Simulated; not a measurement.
**Si, beta-Sn type: geometry optimisation**

Computed with an electronic-structure code, DFT, r2SCAN, plane waves (500 eV) with PAW, scalar-relativistic. The PAW files were generated under PBE, with cores re-solved for the functional.

k-point mesh 13×13×9, Fermi-Dirac smearing 0.1 eV, no spin polarisation. Cell and atoms relax.

Starting structure:

```yaml
crystal:
  lattice:
    - [-2.43502, 2.43502, 1.32952]
    - [2.43502, -2.43502, 1.32952]
    - [2.43502, 2.43502, -1.32952]
  atoms:
    - { symbol: Si, position: [0.00000, 0.00000, 0.00000] }
    - { symbol: Si, position: [0.75000, 0.25000, 0.50000] }
```

Problem. What cell does the relaxation end in?

Solution. I4_1/amd with a = 4.790 Å, c = 2.659 Å (c/a = 0.555); 15.25 Å³ per atom against 15.77 at the start (-3.2 %).

Problem. How much energy does the relaxation gain?

Solution. 7.2 meV per atom.

Path of the relaxation (the plane waves are chosen anew near the end, which can shift the energy a little):

```json
{"step": "0", "E − E(final) (meV/atom)": "7.17", "V (Å³/atom)": "15.766", "P (GPa)": "-3.57", "max force (eV/Å)": "0.002"}
{"step": "1", "E − E(final) (meV/atom)": "0.54", "V (Å³/atom)": "15.303", "P (GPa)": "-0.49", "max force (eV/Å)": "0.002"}
{"step": "2", "E − E(final) (meV/atom)": "0.06", "V (Å³/atom)": "15.226", "P (GPa)": "0.14", "max force (eV/Å)": "0.000"}
{"step": "3", "E − E(final) (meV/atom)": "-0.02", "V (Å³/atom)": "15.255", "P (GPa)": "0.00", "max force (eV/Å)": "0.000"}
{"step": "4", "E − E(final) (meV/atom)": "-0.03", "V (Å³/atom)": "15.256", "P (GPa)": "-0.01", "max force (eV/Å)": "0.000"}
{"step": "5", "E − E(final) (meV/atom)": "-0.04", "V (Å³/atom)": "15.254", "P (GPa)": "0.00", "max force (eV/Å)": "0.000"}
{"step": "6", "E − E(final) (meV/atom)": "0.00", "V (Å³/atom)": "15.254", "P (GPa)": "0.00", "max force (eV/Å)": "0.000"}
```

The k-point mesh keeps fewer symmetry operations than the starting structure has, so the cell can leave it.

The r2SCAN relaxation behind this (2 atoms in its input) needed 2 min (wall time) on one thread of Intel Xeon Platinum 8259CL (Skylake/Cascade Lake). The command was `dft run input.yaml --threads 1 --pin off --max-ram 3584MiB --backend cpu --events-out ev --progress --plain --runs-dir out`. The host was shared, and the program was a development build.
